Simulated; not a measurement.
## Mn, simple cubic: geometry optimisation

The calculation used an electronic-structure code, DFT, PBEsol, plane waves (420 eV) with PAW, scalar-relativistic. The PAW files were generated under PBE, with cores re-solved for the functional.

k-point mesh 12×12×12, Fermi-Dirac smearing 0.05 eV, starting moments 3.00, -3.00 μB. Cell and atoms relax.

Starting structure:

```
Mn
1.0
     0.00000    2.33246    2.33246
     2.33246    0.00000    2.33246
     2.33246    2.33246    0.00000
Mn
2
Direct
  0.00000 0.00000 0.00000
  0.50000 0.50000 0.50000
```

Q: The pressure at the start is -2.6 GPa. By how much does the volume change?

A: From 12.69 to 12.43 Å³ per atom, -2.1 %. The final cell has a = 2.316 Å.

Q: How much energy does the relaxation gain?

A: 2.2 meV per atom.

Q: Which magnetic state does it end in?

A: antiferromagnetic, largest moment 1.92 μB in the atomic sphere; moments 1.92, -1.92 μB.

Cost: the PBEsol relaxation behind this (2 atoms in its input) needed 6.6 s of wall time on 2 threads of Intel Xeon Platinum 8488C (Sapphire Rapids). The host was shared, so the time is rough. The program was a development build.
